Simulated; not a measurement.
Method: DFT PBE, scalar-relativistic, plane waves, PAW. Cutoff 420 eV, Γ-centred meshes of about 0.25 Å⁻¹ or finer for metals and 0.3 Å⁻¹ for insulators (2π included), Gaussian smearing. No spin polarisation.

All energies are static (0 K, no zero-point motion).

Two forms of Zn4O were relaxed alike.

A.

Space group P-43m (No. 215). a = 4.167 Å, b = 4.167 Å, c = 4.167 Å, α = 90.00°, β = 90.00°, γ = 90.00°
```tsv
atom	site	symmetry	x	y	z
Zn	4e	.3m	0.2767	0.2767	0.2767
O	1a	-43m	0.0000	0.0000	0.0000
```

B.

Space group P-3m1 (No. 164). a = 2.972 Å, b = 2.972 Å, c = 8.832 Å, α = 90.00°, β = 90.00°, γ = 120.00°
```tsv
atom	site	symmetry	x	y	z
Zn	2d	3m.	0.6667	0.3333	0.8499
Zn	2d	3m.	0.3333	0.6667	0.6167
O	1a	-3m.	0.0000	0.0000	0.0000
```

Problem. Which form is favoured at zero pressure, and by what margin per atom?

Solution. B is lower, by 53 meV/atom. A has space group P-43m (No. 215), 14.5 Å³/atom and no gap on its mesh; B has space group P-3m1 (No. 164), 13.5 Å³/atom and no gap. Counting Zn atoms around O (those within 1.25 times the shortest such distance or 1.15 times the sum of covalent radii, 1.27 where that leaves under three), A has O 4 and B has O 6. The denser one is the lower, and pressure would at first widen the difference. In A, Zn is surrounded by 1 O at 2.00 Å, 3 Zn at 2.63 Å and 6 Zn at 2.96 Å; around O lie 4 Zn at 2.00 Å. In B, Zn on its first site is surrounded by 3 O at 2.17 Å, 3 Zn at 2.68 Å, 6 Zn at 2.97 Å and 3 Zn at 3.16 Å; Zn on its second site has 6 Zn at 2.68 Å and 6 Zn at 2.97 Å; around O lie 6 Zn at 2.17 Å. Both come from trial cells of a structure search, whose lowest cell (P3m1, 14.5 Å³/atom) lies 28 meV/atom below the lower of the two.

Trial moments fell under 0.15 μB along the way in P-43m and P-3m1; another start might hold them. With atoms moved at random, B came back. A had no clear such test and can be a saddle point. Some structure types and database cells were kept out of the candidates from the start, so a known form may be missing.

Wall time of the runs with 5 atoms in the input, where recorded: PBE single point (4 runs), 3.3 to 4.2 s each; PBE cell relaxation (3 runs), 17 to 69 s each. They ran on one thread of Intel Xeon 6975P-C (Granite Rapids). Launch command: `dft run input.yaml --threads 1 --pin off --max-ram 2560MiB --backend cpu --events-out ev --progress --plain --runs-dir out`. The times give a sense of scale, and aren't a controlled comparison. The hosts were shared with other jobs. The program was a development build.
